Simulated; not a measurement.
**Equation of state of titanium, dhcp**

Method: DFT, RPBE, plane waves (420 eV) with PAW, scalar-relativistic. (PAW data from PBE, frozen cores regenerated.)

The cell is scaled uniformly from the relaxed one, with fractional coordinates and shape fixed. Energies are extrapolated to zero smearing, pressures are those at the given smearing. Magnetic state: spin not included.

| V (Å³/atom) | E − E₀ (meV/atom) | P (GPa) |
| --- | --- | --- |
| 15.856 | 98.9 | 16.47 |
| 16.576 | 40.5 | 9.96 |
| 17.297 | 9.0 | 4.53 |
| 18.018 | 0.0 | 0.00 |
| 18.739 | 9.6 | -3.77 |
| 19.459 | 34.8 | -6.90 |
| 20.180 | 73.0 | -9.49 |

(1) Fit a third-order Birch-Murnaghan equation.

Answers

(1) V₀ = 17.98 Å³/atom, B₀ = 104 GPa, B₀′ = 3.5.

Cost: 7 timed runs behind this (RPBE equation of state; inputs of 4 atoms) needed 4.5 to 7.2 s of wall time each (median 5.7 s), on 2 threads (processor not recorded). The program was a development build.
